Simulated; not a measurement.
A trial cell of LaBe₂, before relaxation:

```
CELL_PARAMETERS angstrom
-1.94060 1.94060 6.20689
1.94060 -1.94060 6.20689
1.94060 1.94060 -6.20689
ATOMIC_POSITIONS crystal
La 0.75000 0.25000 0.50000
La 0.00000 0.00000 0.00000
Be 0.16586 0.66586 0.50000
Be 0.58414 0.58414 0.00000
Be 0.33414 0.83414 0.50000
Be 0.41586 0.41586 0.00000
```

Theory: DFT PBE, scalar-relativistic, plane waves, PAW. Cutoff 420 eV, Gaussian smearing, Γ-centred meshes. Cell and atoms relax first on a coarse mesh, the cell is then made exact in the group found at 0.06 to 0.08 Å, and last on a converged mesh; the steps can't lower the symmetry of their start. No spin polarisation.

A guess keeps its type if space group and coordination stay and the shape of the cell changes little (axis ratios within about 15 %, angles within 6°); the volume may change.

Task: Does this structure survive the relaxation?

Result: It keeps its type. The symmetry stays I4_1/amd (No. 141). The end has the ThSi2 type. The volume per atom grows by 24.2 %, from 15.6 to 19.4 Å³. The shortest distance goes from 2.09 Å (Be–Be) to 2.33 Å (Be–Be). The ratio c/a of the conventional cell changes by a factor of 1.04. Counting neighbours within 15 % of an atom's shortest distance, the start has Be 3, La 12 and the end Be 3, La 12.

The last run used a 10×10×10 mesh for its 6-atom cell and Gaussian smearing of 0.10 eV. A structure relaxed within its symmetry needn't be a true minimum. Another cell of the same search, in P3m1, lies 163 meV/atom lower, so this cell isn't the stable form at this level.

Time and hardware: 3 of the runs behind this (PBE cell relaxation; inputs of 6 atoms) took 40 s to 3.2 min of wall time each, on one thread of Intel Xeon at 2.7 GHz. Launch command: `dft run input.yaml --threads 1 --pin off --max-ram 2560MiB --backend cpu --events-out ev --progress --plain --runs-dir out`. The hosts were shared, and the program was a development build.
